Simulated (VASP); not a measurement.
Wanted: the native input for a VASP 6.6.1 run.

```yaml
Task: single point
Functional: PBE
Dispersion: D4
Potentials_or_basis: VASP PAW PBE potentials, release 64 (Na_pv)
Cutoff: 400 eV
k_mesh: 1 × 1 × 1
Occupations: gaussian, width 0.01 eV
Spin: collinear spin, ferromagnetic start
Starting_moments: "[0.5] μB"
Fixed_moment: 1 μB
Further_INCAR_settings: ALGO = Normal; EDIFF = 1e-06; NBANDS = 14; ISYM = 0
```

The structure of Na lies in POSCAR:

```
Na                                      
1.0
   10.5000000000      0.0000000000      0.0000000000
    0.0000000000     11.0000000000      0.0000000000
    0.0000000000      0.0000000000     11.5000000000
  Na            
     1
Selective dynamics
Direct
     0.5000000000000000    0.5045454544999970    0.5000000000000000   F   F   F
```

The input as run:

INCAR

```
SYSTEM = Na
ALGO     = Normal         ! electronic algorithm
EDIFF    = 1E-6           ! SCF threshold, eV
ENCUT    = 400            ! plane-wave cutoff, eV
GGA      = PE             ! functional
ISIF     = 2              ! what is computed and relaxed
ISMEAR   = 0              ! smearing method
ISPIN    = 2              ! spin polarisation
ISYM     = 0            
IVDW     = 13             ! dispersion correction
LASPH    = .True.         ! aspherical terms in the spheres
LCHARG   = .False.        ! write CHGCAR
LORBIT   = 11             ! projections on sites
LREAL    = .False.        ! projectors in reciprocal space
LWAVE    = .False.        ! write WAVECAR
MAGMOM   = 0.5            ! initial moments
NBANDS   = 14             ! bands
NELM     = 60             ! most SCF steps
NUPDOWN  = 1              ! fixed moment
PREC     = Accurate       ! precision mode
SIGMA    = 0.01           ! smearing width, eV
```

KPOINTS

```
k-points
0
Gamma
  1 1 1
  0 0 0
```

Potentials or basis: VASP PAW PBE potentials, release 64 (Na_pv).

The run is started by

```bash
$ cat potpaw_PBE.64/Na_pv/POTCAR > POTCAR
$ mpirun -np 4 vasp_gam > vasp.out
```

Results of the run:

```
Net moment                                            : 1.00 μB per cell
Site moments                                          : Na +0.11 μB
Valence electrons inside the program's atomic spheres : Na 6.05
Dispersion energy per atom                            : -0.003 eV
```

Caveat: the total moment is fixed, so each spin has its own Fermi level.

It took 20 s on 4 MPI ranks on AMD EPYC 9R45 (Zen 5) (shared host), peak memory 0.33 GiB a rank.
